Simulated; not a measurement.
**Ru, beta-Sn type: geometry optimisation**

All numbers below come from an electronic-structure code, DFT, r2SCAN, plane waves (500 eV) with PAW, scalar-relativistic. (PAW data from PBE, frozen cores regenerated.)

k-point mesh 14×14×10, Fermi-Dirac smearing 0.05 eV, starting moments 1.00 ×2 μB. Cell and atoms relax.

Starting structure:

```yaml
crystal:
  lattice:
    - [-2.35335, 2.35335, 1.28493]
    - [2.35335, -2.35335, 1.28493]
    - [2.35335, 2.35335, -1.28493]
  atoms:
    - { symbol: Ru, position: [0.00000, 0.00000, 0.00000] }
    - { symbol: Ru, position: [0.75000, 0.25000, 0.50000] }
```

The pressure at the start is 17.0 GPa. By how much does the volume change?

From 14.23 to 13.50 Å³ per atom, -5.2 %. The final cell has a = 2.704 Å, c = 4.261 Å (c/a = 1.576).

The cell has left the beta-Sn structure type; it ends in P6_3/mmc.

How much energy does the relaxation gain?

999.9 meV per atom.

Path of the relaxation (the plane waves are chosen anew near the end, which can shift the energy a little):

```
step  E − E(final) (meV/atom)  V (Å³/atom)  P (GPa)  max force (eV/Å)
   0                   999.91       14.233    17.01             0.005
   1                   959.81       15.592    -7.55             0.001
   2                   946.62       15.193    -1.65             0.004
   3                   939.54       15.156    -0.82             0.015
   4                   935.33       14.948     5.50             0.014
   5                   928.46       15.186     0.07             0.004
   6                   928.07       15.201    -0.01             0.005
   7                   924.97       15.266    -0.52             0.031
   8                   916.21       15.233    -0.85             0.039
   9                   893.79       15.126    -1.24             0.110
  10                   838.32       14.935    -1.74             0.294
  11                   726.10       14.654    -2.09             0.455
  12                   518.70       14.279    -2.65             0.516
  13                   272.63       13.784    -0.79             0.431
  14                    98.19       13.273     4.91             0.224
  15                    69.30       13.396    -2.50             0.000
  16                    67.63       13.319     0.41             0.002
  17                    67.48       13.324    -0.01             0.000
  18                    14.32       13.324     5.02             0.002
  19                     1.12       13.441     1.49             0.005
  20                     0.13       13.492     0.11             0.004
  21                     0.12       13.496     0.00             0.001
  22                     0.00       13.496     0.01             0.001
```

The k-point mesh keeps fewer symmetry operations than the starting structure has, so the cell can leave it.

Which magnetic state does it end in?

non-magnetic.

A run of the r2SCAN relaxation behind this (2 atoms in its input) took 30 min of wall time on 2 threads of Arm Neoverse V1, with a peak memory of 0.89 GiB. The command was `dft run input.yaml --threads 2 --pin off --max-ram 6144MiB --backend cpu --events-out ev --progress --plain --runs-dir out`. The host was shared, so the time is rough. The program was a development build.
